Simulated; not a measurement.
This is a relaxation of cell and atoms with the program on Y2Sc4O9 on the sites of the B-type structure (relaxed group C2/m); the level of theory is PBE. The start is a rough guess from atomic radii.

```yaml
crystal:
  lattice:
    - [6.71566068, -1.68067934, 0.0]
    - [6.71566068, 1.68067934, 0.0]
    - [-1.46248555, 0.0, 8.17048013]
  atoms:
    - { symbol: "Y", position: [0.63532716, 0.63532716, 0.48719576] }
    - { symbol: "Y", position: [0.36467284, 0.36467284, 0.51280424] }
    - { symbol: Sc, position: [0.03316867, 0.03316867, 0.81319817] }
    - { symbol: Sc, position: [0.69055551, 0.69055551, 0.13726837] }
    - { symbol: Sc, position: [0.30944449, 0.30944449, 0.86273163] }
    - { symbol: Sc, position: [0.96683133, 0.96683133, 0.18680183] }
    - { symbol: O, position: [0.12755454, 0.12755454, 0.28226511] }
    - { symbol: O, position: [0.8253843, 0.8253843, 0.03009814] }
    - { symbol: O, position: [0.79339158, 0.79339158, 0.37664769] }
    - { symbol: O, position: [0.47094756, 0.47094756, 0.34315326] }
    - { symbol: O, position: [0.52905244, 0.52905244, 0.65684674] }
    - { symbol: O, position: [0.5, 0.5, 0.0] }
    - { symbol: O, position: [0.1746157, 0.1746157, 0.96990186] }
    - { symbol: O, position: [0.20660842, 0.20660842, 0.62335231] }
    - { symbol: O, position: [0.87244546, 0.87244546, 0.71773489] }
kpoints:
  mp_grid: { grid: [8, 8, 4] }
hamiltonian:
  xc: pbe
scf:
  occupations: { method: fermi_dirac, width: 0.02 }
relax:
  f_tol: 0.005
  cell: {}
```

Of the 14 recorded frames of the trajectory, 11 are shown, each with fractional positions and then forces in eV/Å along x, y and z. The last, and any step after a large change of cell, is solved on a basis re-selected at its cell; pressure is positive in compression.

Step 1: energy 0.0 meV/atom from step 1, largest force component 1.732 eV/Å, pressure -1.61 GPa; a = 6.923 Å, b = 6.923 Å, c = 8.300 Å, α = 99.84°, β = 99.84°, γ = 28.10°
```
Y  0.6353 0.6353 0.4872     0.017   0.000  -0.584
Y  0.3647 0.3647 0.5128    -0.017   0.000   0.584
Sc 0.0332 0.0332 0.8132    -0.322   0.000   0.195
Sc 0.6906 0.6906 0.1373     0.348   0.000  -0.516
Sc 0.3094 0.3094 0.8627    -0.348   0.000   0.516
Sc 0.9668 0.9668 0.1868     0.322   0.000  -0.195
O  0.1276 0.1276 0.2823    -0.286   0.000  -1.152
O  0.8254 0.8254 0.0301     0.192   0.000   0.158
O  0.7934 0.7934 0.3766    -0.650   0.000  -1.470
O  0.4709 0.4709 0.3432     0.238   0.000  -1.732
O  0.5291 0.5291 0.6568    -0.238   0.000   1.732
O  0.5000 0.5000 0.0000     0.000   0.000   0.000
O  0.1746 0.1746 0.9699    -0.192   0.000  -0.158
O  0.2066 0.2066 0.6234     0.650   0.000   1.470
O  0.8724 0.8724 0.7177     0.286   0.000   1.152
```

Step 2: energy -32.2 meV/atom from step 1, largest force component 0.760 eV/Å, pressure -1.91 GPa; a = 7.036 Å, b = 7.036 Å, c = 8.258 Å, α = 100.82°, β = 100.82°, γ = 27.31°
```
Y  0.6333 0.6333 0.4875     0.454   0.000  -0.196
Y  0.3667 0.3667 0.5125    -0.454   0.000   0.196
Sc 0.0315 0.0315 0.8257    -0.390   0.000  -0.433
Sc 0.6892 0.6892 0.1242     0.114   0.000   0.760
Sc 0.3108 0.3108 0.8758    -0.114   0.000  -0.760
Sc 0.9685 0.9685 0.1743     0.390   0.000   0.433
O  0.1245 0.1245 0.2616    -0.269   0.000   0.367
O  0.8257 0.8257 0.0369    -0.017   0.000  -0.095
O  0.7887 0.7887 0.3613    -0.222   0.000   0.566
O  0.4683 0.4683 0.3257     0.029   0.000   0.427
O  0.5317 0.5317 0.6743    -0.029   0.000  -0.427
O  0.5000 0.5000 0.0000     0.000   0.000   0.000
O  0.1743 0.1743 0.9631     0.017   0.000   0.095
O  0.2113 0.2113 0.6387     0.222   0.000  -0.566
O  0.8755 0.8755 0.7384     0.269   0.000  -0.367
```

Step 3: energy -42.4 meV/atom from step 1, largest force component 0.299 eV/Å, pressure -0.71 GPa; a = 7.045 Å, b = 7.045 Å, c = 8.234 Å, α = 101.17°, β = 101.17°, γ = 27.18°
```
Y  0.6341 0.6341 0.4846     0.210   0.000  -0.136
Y  0.3659 0.3659 0.5154    -0.210   0.000   0.136
Sc 0.0313 0.0313 0.8217    -0.299   0.000   0.058
Sc 0.6904 0.6904 0.1285     0.118   0.000   0.197
Sc 0.3096 0.3096 0.8715    -0.118   0.000  -0.197
Sc 0.9687 0.9687 0.1783     0.299   0.000  -0.058
O  0.1243 0.1243 0.2643    -0.211   0.000   0.198
O  0.8257 0.8257 0.0362    -0.012   0.000  -0.047
O  0.7876 0.7876 0.3678    -0.227   0.000  -0.016
O  0.4681 0.4681 0.3313     0.095   0.000  -0.088
O  0.5319 0.5319 0.6687    -0.095   0.000   0.088
O  0.5000 0.5000 0.0000     0.000   0.000   0.000
O  0.1743 0.1743 0.9638     0.012   0.000   0.047
O  0.2124 0.2124 0.6322     0.227   0.000   0.016
O  0.8757 0.8757 0.7357     0.211   0.000  -0.198
```

Problem. Estimate where the relaxation ends.

Solution. The middle of the trajectory is left out here.
Step 4: energy -42.5 meV/atom from step 1, largest force component 0.444 eV/Å, pressure 0.00 GPa; a = 7.112 Å, b = 7.112 Å, c = 8.209 Å, α = 101.43°, β = 101.43°, γ = 26.78°
```
Y  0.6343 0.6343 0.4865     0.028   0.000  -0.222
Y  0.3657 0.3657 0.5135    -0.028   0.000   0.222
Sc 0.0300 0.0300 0.8250    -0.186   0.000  -0.371
Sc 0.6923 0.6923 0.1294    -0.122   0.000   0.444
Sc 0.3077 0.3077 0.8706     0.122   0.000  -0.444
Sc 0.9700 0.9700 0.1750     0.186   0.000   0.371
O  0.1206 0.1206 0.2746     0.136   0.000  -0.334
O  0.8258 0.8258 0.0329    -0.082   0.000  -0.132
O  0.7817 0.7817 0.3682     0.127   0.000  -0.276
O  0.4657 0.4657 0.3276    -0.036   0.000   0.038
O  0.5343 0.5343 0.6724     0.036   0.000  -0.038
O  0.5000 0.5000 0.0000     0.000   0.000   0.000
O  0.1742 0.1742 0.9671     0.082   0.000   0.132
O  0.2183 0.2183 0.6318    -0.127   0.000   0.276
O  0.8794 0.8794 0.7254    -0.136   0.000   0.334
```

Step 5: energy -45.3 meV/atom from step 1, largest force component 0.081 eV/Å, pressure +0.15 GPa; a = 7.066 Å, b = 7.066 Å, c = 8.213 Å, α = 101.25°, β = 101.25°, γ = 27.02°
```
Y  0.6346 0.6346 0.4845    -0.064   0.000  -0.043
Y  0.3654 0.3654 0.5155     0.064   0.000   0.043
Sc 0.0297 0.0297 0.8232     0.030   0.000  -0.009
Sc 0.6919 0.6919 0.1309     0.081   0.000  -0.056
Sc 0.3081 0.3081 0.8691    -0.081   0.000   0.056
Sc 0.9703 0.9703 0.1768    -0.030   0.000   0.009
O  0.1226 0.1226 0.2699     0.004   0.000  -0.006
O  0.8259 0.8259 0.0331    -0.013   0.000  -0.022
O  0.7843 0.7843 0.3679    -0.021   0.000  -0.050
O  0.4667 0.4667 0.3293     0.054   0.000   0.040
O  0.5333 0.5333 0.6707    -0.054   0.000  -0.040
O  0.5000 0.5000 0.0000     0.000   0.000   0.000
O  0.1741 0.1741 0.9669     0.013   0.000   0.022
O  0.2157 0.2157 0.6321     0.021   0.000   0.050
O  0.8774 0.8774 0.7301    -0.004   0.000   0.006
```

Step 9: energy -45.4 meV/atom from step 1, largest force component 0.001 eV/Å, pressure -0.01 GPa; a = 7.070 Å, b = 7.070 Å, c = 8.219 Å, α = 101.38°, β = 101.38°, γ = 27.01°
```
Y  0.6342 0.6342 0.4839     0.000   0.000   0.000
Y  0.3658 0.3658 0.5161     0.000   0.000   0.000
Sc 0.0295 0.0295 0.8232     0.001   0.000   0.000
Sc 0.6926 0.6926 0.1308     0.000   0.000  -0.001
Sc 0.3074 0.3074 0.8692     0.000   0.000   0.001
Sc 0.9705 0.9705 0.1768    -0.001   0.000   0.000
O  0.1227 0.1227 0.2699     0.001   0.000   0.001
O  0.8258 0.8258 0.0327     0.000   0.000   0.000
O  0.7845 0.7845 0.3674     0.000   0.000   0.001
O  0.4673 0.4673 0.3298     0.000   0.000   0.000
O  0.5327 0.5327 0.6702     0.000   0.000   0.000
O  0.5000 0.5000 0.0000     0.000   0.000   0.000
O  0.1742 0.1742 0.9673     0.000   0.000   0.000
O  0.2155 0.2155 0.6326     0.000   0.000  -0.001
O  0.8773 0.8773 0.7301    -0.001   0.000  -0.001
```

Step 10: energy -45.4 meV/atom from step 1, largest force component 0.001 eV/Å, pressure -0.02 GPa; a = 7.070 Å, b = 7.070 Å, c = 8.219 Å, α = 101.38°, β = 101.38°, γ = 27.01°
```
Y  0.6342 0.6342 0.4839    -0.001   0.000   0.000
Y  0.3658 0.3658 0.5161     0.001   0.000   0.000
Sc 0.0295 0.0295 0.8232     0.001   0.000   0.000
Sc 0.6926 0.6926 0.1308     0.001   0.000  -0.001
Sc 0.3074 0.3074 0.8692    -0.001   0.000   0.001
Sc 0.9705 0.9705 0.1768    -0.001   0.000   0.000
O  0.1227 0.1227 0.2699     0.001   0.000   0.001
O  0.8258 0.8258 0.0327    -0.001   0.000   0.000
O  0.7845 0.7845 0.3674     0.000   0.000   0.001
O  0.4673 0.4673 0.3298     0.000   0.000   0.000
O  0.5327 0.5327 0.6702     0.000   0.000   0.000
O  0.5000 0.5000 0.0000     0.000   0.000   0.000
O  0.1742 0.1742 0.9673     0.001   0.000   0.000
O  0.2155 0.2155 0.6326     0.000   0.000  -0.001
O  0.8773 0.8773 0.7301    -0.001   0.000  -0.001
```

Step 11: energy -45.4 meV/atom from step 1, largest force component 0.018 eV/Å, pressure +0.02 GPa; a = 7.082 Å, b = 7.082 Å, c = 8.214 Å, α = 101.46°, β = 101.46°, γ = 26.94°
```
Y  0.6342 0.6342 0.4841    -0.001   0.000  -0.008
Y  0.3658 0.3658 0.5159     0.001   0.000   0.008
Sc 0.0295 0.0295 0.8233     0.000   0.000   0.007
Sc 0.6926 0.6926 0.1308     0.001   0.000  -0.015
Sc 0.3074 0.3074 0.8692    -0.001   0.000   0.015
Sc 0.9705 0.9705 0.1767     0.000   0.000  -0.007
O  0.1226 0.1226 0.2701    -0.003   0.000   0.005
O  0.8258 0.8258 0.0326     0.004   0.000   0.008
O  0.7844 0.7844 0.3672     0.007   0.000   0.018
O  0.4673 0.4673 0.3298    -0.003   0.000   0.005
O  0.5327 0.5327 0.6702     0.003   0.000  -0.005
O  0.5000 0.5000 0.0000     0.000   0.000   0.000
O  0.1742 0.1742 0.9674    -0.004   0.000  -0.008
O  0.2156 0.2156 0.6328    -0.007   0.000  -0.018
O  0.8774 0.8774 0.7299     0.003   0.000  -0.005
```

Step 12: energy -45.4 meV/atom from step 1, largest force component 0.009 eV/Å, pressure -0.02 GPa; a = 7.081 Å, b = 7.081 Å, c = 8.216 Å, α = 101.45°, β = 101.45°, γ = 26.94°
```
Y  0.6341 0.6341 0.4839     0.006   0.000   0.005
Y  0.3659 0.3659 0.5161    -0.006   0.000  -0.005
Sc 0.0295 0.0295 0.8233     0.000   0.000  -0.007
Sc 0.6926 0.6926 0.1308     0.004   0.000   0.009
Sc 0.3074 0.3074 0.8692    -0.004   0.000  -0.009
Sc 0.9705 0.9705 0.1767     0.000   0.000   0.007
O  0.1226 0.1226 0.2700     0.003   0.000  -0.007
O  0.8258 0.8258 0.0328    -0.006   0.000  -0.005
O  0.7844 0.7844 0.3674    -0.005   0.000  -0.008
O  0.4672 0.4672 0.3298     0.003   0.000  -0.005
O  0.5328 0.5328 0.6702    -0.003   0.000   0.005
O  0.5000 0.5000 0.0000     0.000   0.000   0.000
O  0.1742 0.1742 0.9672     0.006   0.000   0.005
O  0.2156 0.2156 0.6326     0.005   0.000   0.008
O  0.8774 0.8774 0.7300    -0.003   0.000   0.007
```

Step 13: energy -45.4 meV/atom from step 1, largest force component 0.001 eV/Å, pressure 0.00 GPa; a = 7.080 Å, b = 7.080 Å, c = 8.215 Å, α = 101.45°, β = 101.45°, γ = 26.95°
```
Y  0.6342 0.6342 0.4840    -0.001   0.000   0.001
Y  0.3658 0.3658 0.5160     0.001   0.000  -0.001
Sc 0.0295 0.0295 0.8233    -0.001   0.000   0.000
Sc 0.6926 0.6926 0.1308     0.001   0.000   0.000
Sc 0.3074 0.3074 0.8692    -0.001   0.000   0.000
Sc 0.9705 0.9705 0.1767     0.001   0.000   0.000
O  0.1226 0.1226 0.2700     0.000   0.000   0.000
O  0.8258 0.8258 0.0327    -0.001   0.000   0.001
O  0.7844 0.7844 0.3674     0.000   0.000   0.000
O  0.4673 0.4673 0.3298     0.000   0.000   0.000
O  0.5327 0.5327 0.6702     0.000   0.000   0.000
O  0.5000 0.5000 0.0000     0.000   0.000   0.000
O  0.1742 0.1742 0.9673     0.001   0.000  -0.001
O  0.2156 0.2156 0.6326     0.000   0.000   0.000
O  0.8774 0.8774 0.7300     0.000   0.000   0.000
```

Step 14: energy -45.4 meV/atom from step 1, largest force component 0.001 eV/Å, pressure 0.00 GPa; a = 7.080 Å, b = 7.080 Å, c = 8.215 Å, α = 101.45°, β = 101.45°, γ = 26.95°
```
Y  0.6342 0.6342 0.4840    -0.001   0.000   0.001
Y  0.3658 0.3658 0.5160     0.001   0.000  -0.001
Sc 0.0295 0.0295 0.8233    -0.001   0.000   0.000
Sc 0.6926 0.6926 0.1308     0.001   0.000   0.000
Sc 0.3074 0.3074 0.8692    -0.001   0.000   0.000
Sc 0.9705 0.9705 0.1767     0.001   0.000   0.000
O  0.1226 0.1226 0.2700     0.000   0.000   0.000
O  0.8258 0.8258 0.0327    -0.001   0.000   0.001
O  0.7844 0.7844 0.3674     0.000   0.000   0.000
O  0.4673 0.4673 0.3298     0.001   0.000   0.000
O  0.5327 0.5327 0.6702    -0.001   0.000   0.000
O  0.5000 0.5000 0.0000     0.000   0.000   0.000
O  0.1742 0.1742 0.9673     0.001   0.000  -0.001
O  0.2156 0.2156 0.6326     0.000   0.000   0.000
O  0.8774 0.8774 0.7300     0.000   0.000   0.000
```

The walk took 12 steps and changed the volume by -0.9 %. The last SCF, on a fresh basis, lies 45.4 meV an atom below the first. At the end: the symmetry is C2/m (No. 12, monoclinic); conventional cell a = 13.771 Å, b = 3.300 Å, c = 8.215 Å, β = 101.8°, 12.18 Å³ an atom. Around Y lie 7 O at 2.22–2.45 Å; around Sc lie 6 O at 2.08–2.29 Å; around Sc lie 7 O at 2.09–2.65 Å; around O lie 3 Sc at 2.08–2.33 Å and 2 Y at 2.39 Å; around O lie 4 Sc at 2.10–2.15 Å; around O lie 1 Sc at 2.09 Å and 3 Y at 2.22–2.45 Å; around O lie 2 Sc at 2.08 Å and 2 Y at 2.27–2.39 Å; around O lie 6 Sc at 2.29–2.65 Å.

It took 48 s on 1 × NVIDIA H100 80GB HBM3 with 2 threads of AMD EPYC 7R13 Processor (Zen 3) (shared host), load about 2.2 per core; peak host memory 1.4 GiB.

No spin polarisation and no zero-point or thermal motion; the cell was built from a prototype and may be hypothetical.
